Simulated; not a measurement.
Geometry optimisation: input, command and trajectory.

```yaml
crystal:
  lattice:
    - [2.9689908084, 1.7141476424, 4.9964666249]
    - [-2.9689908084, 1.7141476424, 4.9964666249]
    - [0.0, -3.4282952849, 4.9964666249]
  atoms:
    - { symbol: Zr, position: [0.1775, 0.3225, 0.75] }
    - { symbol: Zr, position: [0.75, 0.1775, 0.3225] }
    - { symbol: Zr, position: [0.3225, 0.75, 0.1775] }
    - { symbol: Zr, position: [0.8225, 0.6775, 0.25] }
    - { symbol: Zr, position: [0.25, 0.8225, 0.6775] }
    - { symbol: Zr, position: [0.6775, 0.25, 0.8225] }
    - { symbol: S, position: [0.5, 0.5, 0.5] }
    - { symbol: S, position: [0.0, 0.0, 0.0] }
basis:
  ecutwfc: 420
kpoints:
  mp_grid: { grid: [6, 6, 6] }
hamiltonian:
  xc: pbe
scf:
  occupations: { method: gaussian, width: 0.1 }
  lower_state_search: "off"
output:
  forces: true
  stress: true
  eigenvalues: true
relax:
  adjacent_minimum: "off"
  f_tol: 0.04
  max_steps: 70
  cell: { stress_tol: 0.4 }
```

```bash
dft run input.yaml --threads 1 --pin off --max-ram 2560MiB --backend cpu --events-out ev --progress --plain --runs-dir out
```

Computed with DFT PBE, scalar-relativistic, plane waves, PAW.

Of 9 frames 9 are shown, positions in Å and forces in eV/Å; the SCF threshold varies from step to step. Steps run on the plane waves of an earlier cell, with a Pulay correction in the pressure. The basis is chosen afresh for the last frame, the zero of the energies, and at times for earlier ones too; energy and pressure step there, also at an unchanged geometry.

```xyz
8
Lattice="2.9690 1.7141 4.9965 -2.9690 1.7141 4.9965 0.0000 -3.4283 4.9965" Properties=species:S:1:pos:R:3:forces:R:3 pbc="T T T" step=1 free_energy_over_end_meV_per_atom=1704.97 pressure_GPa=59.92
Zr   -0.4305   -1.7141    6.2456   -3.9375    0.0000    0.0000
Zr    1.6997    0.4842    6.2456    1.9687   -3.4100    0.0000
Zr   -1.2692    1.2299    6.2456    1.9687    3.4100    0.0000
Zr    0.4305    1.7141    8.7438    3.9375    0.0000    0.0000
Zr   -1.6997   -0.4842    8.7438   -1.9687    3.4100    0.0000
Zr    1.2692   -1.2299    8.7438   -1.9687   -3.4100    0.0000
S     0.0000    0.0000    7.4947    0.0000    0.0000    0.0000
S     0.0000    0.0000    0.0000    0.0000    0.0000    0.0000
8
Lattice="3.1086 1.7948 5.2400 -3.1086 1.7948 5.2400 0.0000 -3.5895 5.2400" Properties=species:S:1:pos:R:3:forces:R:3 pbc="T T T" step=2 free_energy_over_end_meV_per_atom=750.37 pressure_GPa=21.57
Zr   -0.5591   -1.7948    6.5501   -2.6778    0.0000    0.0000
Zr    1.8338    0.4132    6.5501    1.3389   -2.3190    0.0000
Zr   -1.2748    1.3815    6.5501    1.3389    2.3190    0.0000
Zr    0.5591    1.7948    9.1701    2.6778    0.0000    0.0000
Zr   -1.8338   -0.4132    9.1701   -1.3389    2.3190    0.0000
Zr    1.2748   -1.3815    9.1701   -1.3389   -2.3190    0.0000
S     0.0000    0.0000    7.8601    0.0000    0.0000    0.0000
S     0.0000    0.0000    0.0000    0.0000    0.0000    0.0000
8
Lattice="3.1456 1.8161 5.3509 -3.1456 1.8161 5.3509 0.0000 -3.6322 5.3509" Properties=species:S:1:pos:R:3:forces:R:3 pbc="T T T" step=3 free_energy_over_end_meV_per_atom=310.98 pressure_GPa=5.80
Zr   -0.7722   -1.8161    6.6886   -1.7857    0.0000    0.0000
Zr    1.9589    0.2393    6.6886    0.8928   -1.5465    0.0000
Zr   -1.1867    1.5768    6.6886    0.8928    1.5465    0.0000
Zr    0.7722    1.8161    9.3640    1.7857    0.0000    0.0000
Zr   -1.9589   -0.2393    9.3640   -0.8928    1.5465    0.0000
Zr    1.1867   -1.5768    9.3640   -0.8928   -1.5465    0.0000
S     0.0000    0.0000    8.0263    0.0000    0.0000    0.0000
S     0.0000    0.0000    0.0000    0.0000    0.0000    0.0000
8
Lattice="3.1129 1.7972 5.4427 -3.1129 1.7972 5.4427 0.0000 -3.5944 5.4427" Properties=species:S:1:pos:R:3:forces:R:3 pbc="T T T" step=4 free_energy_over_end_meV_per_atom=88.95 pressure_GPa=-1.23
Zr   -0.9730   -1.7972    6.8034   -0.8135    0.0000    0.0000
Zr    2.0429    0.0560    6.8034    0.4067   -0.7045    0.0000
Zr   -1.0699    1.7412    6.8034    0.4067    0.7045    0.0000
Zr    0.9730    1.7972    9.5248    0.8135    0.0000    0.0000
Zr   -2.0429   -0.0560    9.5248   -0.4067    0.7045    0.0000
Zr    1.0699   -1.7412    9.5248   -0.4067   -0.7045    0.0000
S     0.0000    0.0000    8.1641    0.0000    0.0000    0.0000
S     0.0000    0.0000    0.0000    0.0000    0.0000    0.0000
8
Lattice="3.0098 1.7377 5.5547 -3.0098 1.7377 5.5547 0.0000 -3.4755 5.5547" Properties=species:S:1:pos:R:3:forces:R:3 pbc="T T T" step=5 free_energy_over_end_meV_per_atom=12.23 pressure_GPa=-0.73
Zr   -1.1400   -1.7377    6.9434    0.3029    0.0000    0.0000
Zr    2.0749   -0.1184    6.9434   -0.1515    0.2623    0.0000
Zr   -0.9349    1.8561    6.9434   -0.1515   -0.2623    0.0000
Zr    1.1400    1.7377    9.7208   -0.3029    0.0000    0.0000
Zr   -2.0749    0.1184    9.7208    0.1515   -0.2623    0.0000
Zr    0.9349   -1.8561    9.7208    0.1515    0.2623    0.0000
S     0.0000    0.0000    8.3321    0.0000    0.0000    0.0000
S     0.0000    0.0000    0.0000    0.0000    0.0000    0.0000
8
Lattice="2.9898 1.7262 5.6311 -2.9898 1.7262 5.6311 0.0000 -3.4523 5.6311" Properties=species:S:1:pos:R:3:forces:R:3 pbc="T T T" step=6 free_energy_over_end_meV_per_atom=4.12 pressure_GPa=-0.28
Zr   -1.0961   -1.7262    7.0389    0.0393    0.0000    0.0000
Zr    2.0430   -0.0862    7.0389   -0.0196    0.0340    0.0000
Zr   -0.9468    1.8124    7.0389   -0.0196   -0.0340    0.0000
Zr    1.0961    1.7262    9.8545   -0.0393    0.0000    0.0000
Zr   -2.0430    0.0862    9.8545    0.0196   -0.0340    0.0000
Zr    0.9468   -1.8124    9.8545    0.0196    0.0340    0.0000
S     0.0000    0.0000    8.4467    0.0000    0.0000    0.0000
S     0.0000    0.0000    0.0000    0.0000    0.0000    0.0000
8
Lattice="2.9522 1.7044 5.7462 -2.9522 1.7044 5.7462 0.0000 -3.4089 5.7462" Properties=species:S:1:pos:R:3:forces:R:3 pbc="T T T" step=7 free_energy_over_end_meV_per_atom=1.51 pressure_GPa=0.46
Zr   -1.0715   -1.7044    7.1827   -0.0060    0.0000    0.0000
Zr    2.0119   -0.0757    7.1827    0.0030   -0.0052    0.0000
Zr   -0.9403    1.7802    7.1827    0.0030    0.0052    0.0000
Zr    1.0715    1.7044   10.0558    0.0060    0.0000    0.0000
Zr   -2.0119    0.0757   10.0558   -0.0030    0.0052    0.0000
Zr    0.9403   -1.7802   10.0558   -0.0030   -0.0052    0.0000
S     0.0000    0.0000    8.6192    0.0000    0.0000    0.0000
S     0.0000    0.0000    0.0000    0.0000    0.0000    0.0000
8
Lattice="2.9563 1.7068 5.7493 -2.9563 1.7068 5.7493 0.0000 -3.4137 5.7493" Properties=species:S:1:pos:R:3:forces:R:3 pbc="T T T" step=8 free_energy_over_end_meV_per_atom=1.41 pressure_GPa=0.07
Zr   -1.0725   -1.7068    7.1866   -0.0018    0.0000    0.0000
Zr    2.0144   -0.0754    7.1866    0.0009   -0.0015    0.0000
Zr   -0.9419    1.7822    7.1866    0.0009    0.0015    0.0000
Zr    1.0725    1.7068   10.0613    0.0018    0.0000    0.0000
Zr   -2.0144    0.0754   10.0613   -0.0009    0.0015    0.0000
Zr    0.9419   -1.7822   10.0613   -0.0009   -0.0015    0.0000
S     0.0000    0.0000    8.6239    0.0000    0.0000    0.0000
S     0.0000    0.0000    0.0000    0.0000    0.0000    0.0000
8
Lattice="2.9563 1.7068 5.7493 -2.9563 1.7068 5.7493 0.0000 -3.4137 5.7493" Properties=species:S:1:pos:R:3:forces:R:3 pbc="T T T" step=9 free_energy_over_end_meV_per_atom=0.00 pressure_GPa=0.11
Zr   -1.0725   -1.7068    7.1866   -0.0003    0.0000    0.0000
Zr    2.0144   -0.0754    7.1866    0.0001   -0.0003    0.0000
Zr   -0.9419    1.7822    7.1866    0.0001    0.0003    0.0000
Zr    1.0725    1.7068   10.0613    0.0003    0.0000    0.0000
Zr   -2.0144    0.0754   10.0613   -0.0001    0.0003    0.0000
Zr    0.9419   -1.7822   10.0613   -0.0001   -0.0003    0.0000
S     0.0000    0.0000    8.6239    0.0000    0.0000    0.0000
S     0.0000    0.0000    0.0000    0.0000    0.0000    0.0000
```

The start puts this composition into another compound's structure type, which needn't suit it. At the end the space group is R-3c (tolerance 0.05 Å).

It took 3.1 min on 1 thread of Intel(R) Xeon(R) Platinum 8259CL CPU @ 2.50GHz (Skylake/Cascade Lake), with other jobs on the host, peak memory 0.62 GiB.

The k mesh is coarse.